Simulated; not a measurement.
Computed with DFT PBE, scalar-relativistic, plane waves, PAW. Settings: cutoff 420 eV, Γ-centred meshes spaced at most about 0.3 Å⁻¹, and about 0.25 Å⁻¹ or finer for metals (2π included), Gaussian smearing. Spin is collinear.

All energies are static (0 K, no zero-point motion).

**Question.** Order these relaxed structures of GdY₂O₂ by energy, lowest first, with the energy over the lowest of them.
A.
(parallel moments up to 6.7 μB)
```
CELL_PARAMETERS angstrom
3.48671 0.00000 0.00000
-1.74336 3.01958 0.00000
0.00000 0.00000 8.67308
ATOMIC_POSITIONS crystal
Y 0.33333 0.66667 0.67439
Y 0.66667 0.33333 0.32561
Gd 0.00000 0.00000 0.00000
O 0.33333 0.66667 0.15482
O 0.66667 0.33333 0.84518
```

B.
(parallel moments up to 7.2 μB)
```
CELL_PARAMETERS angstrom
4.11631 0.00000 0.00000
0.00000 4.11631 0.00000
0.00000 0.00000 6.11969
ATOMIC_POSITIONS crystal
Y 0.50000 0.00000 0.50000
Y 0.00000 0.50000 0.50000
Gd 0.00000 0.00000 0.00000
O 0.50000 0.50000 0.71126
O 0.50000 0.50000 0.28874
```

**Answer.** A (0 meV/atom), B (896 meV/atom). Forms: A P-3m1; B P4/mmm. Counting O atoms around Gd and Y (those within 1.25 times the shortest such distance or 1.15 times the sum of covalent radii; the shortest distance is added where it is long for a bond): A has Gd 6, Y 3; B has Gd 8 from 3.4 Å, Y 4. Both come from invented guesses.

The 4f shell of Gd is treated without a Hubbard U, which places its levels poorly. Another magnetic order may lie lower. Cells relaxed within their symmetry can be saddle points. Some types were kept out of the candidates beforehand, so the set may lack a known form.
